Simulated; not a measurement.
All numbers below come from DFT PBE, scalar-relativistic, plane waves, PAW. Each cell gets a short relaxation within its symmetry: 420 eV, a coarse mesh through Γ, smearing of 0.2 eV, at most 16 steps to 0.08 eV/Å and 0.8 GPa. No spin polarisation. Energies are free energies per atom, good to about 0.1 eV/atom between metallic cells, end volumes are rough, and groups of ends are read at 0.1 Å.

Two trial cells of In3AuF3, not yet relaxed:

A.

```
In Au F
1.0
     5.59428    0.00000    0.00000
    -2.79714    4.84479    0.00000
     0.00000    0.00000    4.99804
In Au F
3 1 3
Direct
  0.83041 0.16959 0.64944
  0.83041 0.66082 0.64944
  0.33918 0.16959 0.64944
  0.00000 0.00000 0.06827
  0.33333 0.66667 0.57221
  0.66667 0.33333 0.92900
  0.00000 0.00000 0.42184
```

B.

```
In Au F
1.0
     3.11314    1.79737    4.73407
    -3.11314    1.79737    4.73407
     0.00000   -3.59475    4.73407
In Au F
3 1 3
Direct
  0.50000 0.50000 0.00000
  0.00000 0.50000 0.50000
  0.50000 0.00000 0.50000
  0.00000 0.00000 0.00000
  0.50000 0.50000 0.50000
  0.67374 0.67374 0.67374
  0.32626 0.32626 0.32626
```

Problem. Does the order of the two change on relaxation?

Solution. As given, A is lower by 0.57 eV/atom. Relaxed, B is lower by 0.20 eV/atom, so the order turns round. A goes from P3m1 at 19.4 Å³/atom to P3m1 at 29.4 Å³/atom and gains 1.04 eV/atom. B goes from R-3m at 22.7 Å³/atom to R-3m at 19.0 Å³/atom and gains 1.81 eV/atom. The closest pair in A goes from Au–F at 1.77 Å to Au–F at 2.17 Å. The closest pair in B goes from In–F at 1.80 Å to In–F at 2.42 Å. At the end: counting F atoms around Au and In (those within 1.25 times the shortest such distance or 1.15 times the sum of covalent radii; a plus sign parts nearer from farther groups; the shortest distance is added where it is long for a bond), A has In 2 from 2.5 Å, Au 1 and B has In 2+2 from 2.4 Å, Au 2 from 2.7 Å. The lowest end among all the guesses of this search lies 0.24 eV/atom under the better of the two.

Spin–orbit coupling, which can matter for Au, is left out.

Cost: of two of the runs behind this (PBE cell relaxation; inputs of 7 atoms), the shorter needed 53 s of wall time and the longer 96 s, on one thread of Arm Neoverse V1. Launch command: `dft run input.yaml --threads 1 --pin off --max-ram 2560MiB --backend cpu --events-out ev --progress --plain --runs-dir out`. The hosts were shared, and the program was a development build.
